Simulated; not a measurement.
# ThS (PtS type): response to moved atoms and strain

Aim: move atoms of ThS (PtS type) or strain its cell, and read the forces, the stress and the rise in energy. The start comes from a prototype table, not from a measured structure.

Method: DFT LDA, scalar-relativistic, plane waves, PAW.

5 further runs of the same task are left out: 1 that didn't finish, 4 set aside as unsound or not needed.

### Step 1. The structure to begin with

It takes space group P4_2/mmc (No. 131, tetragonal). Conventional cell: a = 4.243 Å, b = 4.243 Å, c = 6.747 Å, α = 90.00°, β = 90.00°, γ = 90.00°. Th (site symmetry mmm) has 4 S at 2.71 Å as nearest neighbours. S (site symmetry -4m2) is surrounded by 4 Th at 2.71 Å.

Structure file:

```cif
data_structure
_symmetry_space_group_name_H-M 'P4_2/mmc'
_symmetry_Int_Tables_number 131
_cell_length_a 4.2426
_cell_length_b 4.2426
_cell_length_c 6.7470
_cell_angle_alpha 90.000
_cell_angle_beta 90.000
_cell_angle_gamma 90.000
_cell_volume 121.44
loop_
_atom_site_label
_atom_site_type_symbol
_atom_site_symmetry_multiplicity
_atom_site_Wyckoff_symbol
_atom_site_fract_x
_atom_site_fract_y
_atom_site_fract_z
_atom_site_occupancy
Th1 Th 2 c 0.00000 0.50000 0.00000 1
S1 S 2 e 0.00000 0.00000 0.25000 1
```

This cell comes from an earlier session at LDA: 30.361 Å³/atom at 0.00 GPa, on a 8×8×6 mesh.

The changes: atom 3 (S) moved 0.12 Å along y; strain e3 = +0.02, atoms carried along.

### Step 2. Atom 3 (S) moved 0.12 Å along y

Input file input.yaml:

```yaml
crystal:
  lattice:
    - [4.2425598832, 0.0, 0.0]
    - [0.0, 4.2425598832, 0.0]
    - [0.0, 0.0, 6.7470390674]
  atoms:
    - { symbol: Th, position: [0.0, 0.5, 0.0] }
    - { symbol: Th, position: [0.5, 0.0, 0.5] }
    - { symbol: S, position: [0.0, 0.02828481, 0.25] }
    - { symbol: S, position: [0.0, 0.0, 0.75] }
basis:
  ecutwfc: 420
  ecutrho_ratio: 4
kpoints:
  mp_grid: { grid: [8, 8, 6] }
hamiltonian:
  xc: lda
scf:
  occupations: { method: gaussian, width: 0.05 }
output:
  forces: true
  stress: true
  eigenvalues: true
  write_density: true
  write_potential: true
  elf: true
  volumetric_format: npy
```

On the command line:

```sh
$ dft run input.yaml --threads 4 --pin off --max-ram 4096MiB --backend cpu --events-out ev --progress --plain --runs-dir out
```

The program printed, cut to the lines that bear on the results:

```text
Warning: RAYON_NUM_THREADS=4 ignored (pool sized by the plan → 4); use --threads N
[...]
Pseudopotentials: kind: paw
Pseudopotential: Th, paw, valence charge 12, recommended cutoff 420 eV (normal), Th.paw
Pseudopotential: S, paw, valence charge 6, recommended cutoff 420 eV (normal), S.paw
Functional definition: SPW92
[...]
Crystal: 4 atoms, lattice volume = 121.442 Å³
Basis set: ecut = 420 eV, 2343 PW (Γ)
Bands: 22, of which v1, the nominal top of the filled ones, is band 18 counted from 1 (17 counted from 0)
Symmetry: 2 space group operations
Space group: Pm (ITA 6), of the structure as read, at distance tolerance 5.0e-5 Å
k-points: 130 of 384 (time reversal used)
[...]
SCF iter   1: F=—  HF=-27488.275735 eV  |F-HF|=—  |Δ(HF+E_count)|=         —  Δρ=6.06e-3  dr2=4.40e-2  ethr=1.77e-3  ⟨swp⟩=7.7  Hψ=15528  notcnv=0
[...]
SCF iter   7: F=-27488.265172 eV  HF=-27488.265172 eV  |F-HF|=8.20e-9  |Δ(HF+E_count)|=   7.94e-9  Δρ=4.87e-6  dr2=5.48e-8  ethr=2.78e-10  ⟨swp⟩=15.0  Hψ=25261  notcnv=0
[...]
SCF converged after 7 iterations
Free energy (F): -27488.265172 eV
[...]
E sigma→0 (E₀):  -27488.260495 eV
Entropy (-TS):   -0.009354 eV (-2.339 meV/atom)
Fermi energy:    10.547969 eV
[...]
--- Forces (eV/Å), atoms counted from 1 ---
  atom   1  Th     0.00000000     0.67335796    -0.12227525
  atom   2  Th     0.00000000    -0.04251296    -0.01101742
  atom   3  S      0.00000000    -0.70934528     0.14740181
  atom   4  S      0.00000000     0.07849521    -0.01410837
[...]
--- Stress (GPa, compression-positive) ---
       -0.083919       0.000000       0.000000
        0.000000       0.263394      -1.875997
        0.000000      -1.875998       0.324412
  P = ⅓ Tr σ = 0.1680 GPa (1.680 kbar)
--- Band table (eV; the first three rows and the last of 130) ---
  k-point 0: bands = ["-29.8388", "-29.8097", "-8.6546", "-7.9233", "-7.9203", "-7.7028", "-7.3978", "-7.3833", "-4.1309", "-1.8853", "3.4045", "5.1091", "5.1135", "6.8092", "6.8302", "7.1605", "7.9345", "9.2852", "10.5371", "11.3273", "11.6457", "11.7830"]
[...]
```

Run time: 23 s. Hardware: 4 threads of Arm Neoverse N1, shared host; peak memory 0.56 GiB.

Result: volume 30.361 Å³/atom, pressure 0.17 GPa, no gap.

Forces on the atoms, as numbers:

```
atom  x (eV/Å)  y (eV/Å)  z (eV/Å)
 Th1     0.000     0.673    -0.122
 Th2     0.000    -0.043    -0.011
  S3     0.000    -0.709     0.147
  S4     0.000     0.078    -0.014
```

Density in a lattice plane of the grid's cell (edges 4.24 and 6.75 Å, at 0.000 of the third edge), which holds Th and S.

Ten even steps from '0' (0.02 e/Å³) to '9' (1.55 e/Å³):
```
1100000000000001
3321000000000123
7642100000001246
4664200000002466
0375210000012573
4675211111112576
7653223454322356
3322358999853223
1111489767984111
0001499535994100
1111489767984111
3322358999853223
6653223454322356
5675211111112576
1475210000012574
5664200000002466
6642100000001246
3321000000000123
1100000000000001
0000000000000000
```
Columns run along the first of these edges and rows up along the second, over one cell in 16 and 20 even steps from the bottom left corner. Atoms in the plane (fractional): Th at (0.50, 0.50), S at (0.00, 0.25), S at (0.00, 0.75).

ELF in the same plane.

Values, 12 rows by 8 columns:
```
0.73 0.64 0.34 0.11 0.07 0.11 0.34 0.64
0.70 0.82 0.70 0.23 0.06 0.23 0.70 0.82
0.01 0.67 0.76 0.18 0.06 0.18 0.76 0.67
0.70 0.84 0.50 0.33 0.58 0.33 0.50 0.84
0.73 0.50 0.43 0.77 0.63 0.77 0.43 0.50
0.17 0.12 0.62 0.53 0.03 0.53 0.62 0.12
0.73 0.49 0.43 0.77 0.63 0.77 0.43 0.49
0.72 0.84 0.49 0.33 0.58 0.33 0.49 0.84
0.01 0.69 0.75 0.17 0.06 0.17 0.75 0.69
0.72 0.82 0.70 0.23 0.06 0.23 0.70 0.82
0.73 0.64 0.34 0.11 0.07 0.11 0.34 0.64
0.17 0.13 0.07 0.06 0.07 0.06 0.07 0.13
```
Columns run along the first of these edges and rows up along the second, over one cell in 8 and 12 even steps from the bottom left corner. Atoms in the plane (fractional): Th at (0.50, 0.50), S at (0.00, 0.25), S at (0.00, 0.75).

Both are smooth fields of the valence electrons: close to the nuclei they are not physical.

Maxima of ELF outside the ion cores: 0.86 in the shell around S, 0.8 Å from S; 0.57 between the atoms, 2.6 Å from Th.

### Step 3. Strain e3 = +0.02, atoms carried along

Input file input.yaml:

```yaml
crystal:
  lattice:
    - [4.2425598832, 0.0, 0.0]
    - [0.0, 4.2425598832, 0.0]
    - [0.0, 0.0, 6.8819798487]
  atoms:
    - { symbol: Th, position: [0.0, 0.5, 0.0] }
    - { symbol: Th, position: [0.5, 0.0, 0.5] }
    - { symbol: S, position: [0.0, 0.0, 0.25] }
    - { symbol: S, position: [0.0, 0.0, 0.75] }
basis:
  ecutwfc: 420
  ecutrho_ratio: 4
kpoints:
  mp_grid: { grid: [8, 8, 6] }
hamiltonian:
  xc: lda
scf:
  occupations: { method: gaussian, width: 0.05 }
output:
  forces: true
  stress: true
  eigenvalues: true
```

On the command line:

```sh
$ dft run input.yaml --threads 4 --pin off --max-ram 4096MiB --backend cpu --events-out ev --progress --plain --runs-dir out
```

The program printed, cut to the lines that bear on the results:

```text
Warning: RAYON_NUM_THREADS=4 ignored (pool sized by the plan → 4); use --threads N
[...]
[... 4 set-up lines as earlier in the session ...]
[...]
Crystal: 4 atoms, lattice volume = 123.871 Å³
Basis set: ecut = 420 eV, 2375 PW (Γ)
Bands: 22, of which v1, the nominal top of the filled ones, is band 18 counted from 1 (17 counted from 0)
Symmetry: 16 space group operations
Space group: P42/mmc (ITA 131), of the structure as read, at distance tolerance 5.0e-5 Å
k-points: 60 of 384
[...]
SCF iter   1: F=—  HF=-27488.304232 eV  |F-HF|=—  |Δ(HF+E_count)|=         —  Δρ=5.97e-3  dr2=4.51e-2  ethr=1.77e-3  ⟨swp⟩=7.6  Hψ=6960  notcnv=0
[...]
SCF iter   7: F=-27488.292970 eV  HF=-27488.292970 eV  |F-HF|=5.86e-10  |Δ(HF+E_count)|=   3.11e-8  Δρ=5.07e-6  dr2=5.47e-8  ethr=2.78e-10  ⟨swp⟩=9.4  Hψ=6869  notcnv=0
[...]
SCF converged after 7 iterations
Free energy (F): -27488.292970 eV
[...]
E sigma→0 (E₀):  -27488.288098 eV
Entropy (-TS):   -0.009744 eV (-2.436 meV/atom)
Fermi energy:    10.310515 eV
[...]
--- Forces (eV/Å), atoms counted from 1 ---
  atom   1  Th     0.00000000     0.00000000     0.00000000
  atom   2  Th     0.00000000     0.00000000     0.00000000
  atom   3  S      0.00000000     0.00000000    -0.00000000
  atom   4  S      0.00000000     0.00000000     0.00000000
[...]
--- Stress (GPa, compression-positive) ---
       -1.516453       0.000000       0.000000
        0.000000      -1.516453       0.000000
        0.000000       0.000000      -1.891694
  P = ⅓ Tr σ = -1.6415 GPa (-16.415 kbar)
--- Band table (eV; the first three rows and the last of 60) ---
  k-point 0: bands = ["-30.1489", "-30.1324", "-8.8666", "-8.1727", "-8.1727", "-8.0113", "-7.6981", "-7.6981", "-4.2846", "-2.1981", "3.2849", "4.9729", "4.9729", "6.6102", "6.6102", "6.8396", "7.7413", "9.0281", "10.1466", "11.0285", "11.3869", "11.4690"]
[...]
```

It took 5.8 s on 4 threads of Arm Neoverse N1, shared host; peak memory 0.48 GiB.

Read off: volume 30.968 Å³/atom, pressure -1.64 GPa, metallic.

### Step 4. Results

| change | change of free energy (meV/atom) | largest force (eV/Å) | largest change of stress (GPa) |
| --- | --- | --- | --- |
| atom 3 (S) moved 0.12 Å along y | 10.54 | 0.724 | 1.88 |
| strain e3 = +0.02, atoms carried along | 3.59 | 0.000 | 1.95 |

Moving atom 3 by 0.12 Å meets a restoring force of 0.709 eV/Å along the move, a force constant of about 5.9 eV/Å². The strain e3 = +0.02 changes that stress component by -1.95 GPa (compression positive), a ratio of 97 GPa; that is a secant over a finite strain with the atoms carried along, not the elastic constant. No change lowers the energy by more than 0.5 meV/atom; other distortions weren't tried. Spin–orbit coupling is left out, though the cell holds Th; in elements this heavy it can shift levels and gaps by tenths of an eV.
